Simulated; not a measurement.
Theory: DFT PBE, scalar-relativistic, plane waves, PAW. Cutoff 420 eV, Γ-centred meshes of about 0.25 Å⁻¹ or finer for metals and 0.3 Å⁻¹ for insulators (2π included), Gaussian smearing. No spin polarisation.

These relaxed cells of AlB3P4 all derive from the zinc-blende structure, more or less distorted, and differ in how Al and B are arranged on its sites.

Cell 1.

```
Al B P
1.0
     3.34513    0.00000    0.00000
     0.00000    3.34513    0.00000
     0.00000    0.00000    9.83709
Al B P
1 3 4
Direct
  0.00000 0.00000 0.00000
  0.50000 0.50000 0.72736
  0.00000 0.00000 0.50000
  0.50000 0.50000 0.27264
  0.00000 0.50000 0.61364
  0.50000 0.00000 0.38636
  0.00000 0.50000 0.16079
  0.50000 0.00000 0.83921
```

Cell 2.

```
Al B P
1.0
     4.81570    0.00000    0.00000
     0.00000    4.81570    0.00000
     0.00000    0.00000    4.81570
Al B P
1 3 4
Cartesian
  0.0000 0.0000 0.0000
  0.0000 2.4078 2.4078
  2.4078 2.4078 0.0000
  2.4078 0.0000 2.4078
  1.2927 3.5230 3.5230
  3.5230 3.5230 1.2927
  3.5230 1.2927 3.5230
  1.2927 1.2927 1.2927
```

Cell 3.

```
Al B P
1.0
    -2.40496    2.40496    4.77999
     2.40496   -2.40496    4.77999
     2.40496    2.40496   -4.77999
Al B P
1 3 4
Cartesian
  0.0000 0.0000 0.0000
  0.0000 0.0000 4.7800
  0.0000 2.4050 2.3900
  2.4050 0.0000 2.3900
  1.0715 -1.0715 3.4937
  -1.0715 1.0715 3.4937
  1.0715 1.0715 6.0663
  1.3334 1.3334 1.2863
```

Cell 4.

```
Al B P
1.0
     1.67681    0.96811   11.31418
    -1.67681    0.96811   11.31418
     0.00000   -1.93622   11.31418
Al B P
1 3 4
Direct
  0.99814 0.99814 0.99814
  0.75573 0.75573 0.75573
  0.24239 0.24239 0.24239
  0.49893 0.49893 0.49893
  0.69757 0.69757 0.69757
  0.44078 0.44078 0.44078
  0.92774 0.92774 0.92774
  0.18423 0.18423 0.18423
```

Problem. Which ordering is lowest in energy, and how far above it lie the others?

Solution. Cell 1 (P-4m2) is lowest; cell 3 (I-42m) lies 21 meV/atom higher, cell 4 (R3m) lies 37 meV/atom higher and cell 2 (P-43m) lies 83 meV/atom higher. Cell 1, 13.8 Å³/atom, gap 0.51 eV on its mesh: around Al lie 4 P at 2.30 Å; around B on a site of symmetry 2mm lie 4 P at 2.00–2.01 Å; B on a site of symmetry -4m2 is surrounded by 4 P at 2.01 Å; P on its first site has 4 B at 2.01 Å; 1 more site not described. Cell 3, 13.8 Å³/atom, gap 0.92 eV on its mesh: Al is surrounded by 4 P at 2.28 Å; B on a site of symmetry -42m is surrounded by 4 P at 1.99 Å; B on a site of symmetry -4 is surrounded by 4 P at 2.04 Å; P has 3 B at 1.99–2.04 Å and 1 Al at 2.28 Å. Cell 4, 13.8 Å³/atom, no gap on its mesh: around Al lie 3 P at 2.23 Å and 1 P at 2.39 Å; around B on its first site lie 4 P at 1.97–2.03 Å; around B on its second site lie 4 P at 1.97–2.04 Å; P on its first site has 1 B at 1.97 Å and 3 Al at 2.23 Å; 4 more sites not described. Cell 2, 14.0 Å³/atom, gap 0.96 eV on its mesh: around Al lie 4 P at 2.24 Å; B is surrounded by 4 P at 2.04 Å; around P lie 3 B at 2.04 Å and 1 Al at 2.24 Å.

Kohn–Sham gaps at this level usually fall short of measured ones. The zero gap of R3m may come from the functional, which often closes small gaps, or the cell may be a true semimetal. With atoms moved at random, cell 1 and cell 3 came back. Cell 2 and cell 4 had no clear such test and can be saddle points. Other orderings may lie lower. Some types were kept out of the candidates beforehand, so the set may lack a known form.

Wall time of the runs, where recorded: PBE cell relaxation (4 runs, 8 atoms), 21 s to 3.7 min each on one thread; PBE phonon run, 7.8 min on 3 threads. They ran on Arm Neoverse V2. Launch command of the longest: `dft run input.yaml --threads 3 --pin off --max-ram 7680MiB --backend cpu --events-out ev --progress --plain --runs-dir out`. This isn't a like-for-like benchmark. The hosts were shared, so the times are rough. The program was a development build.
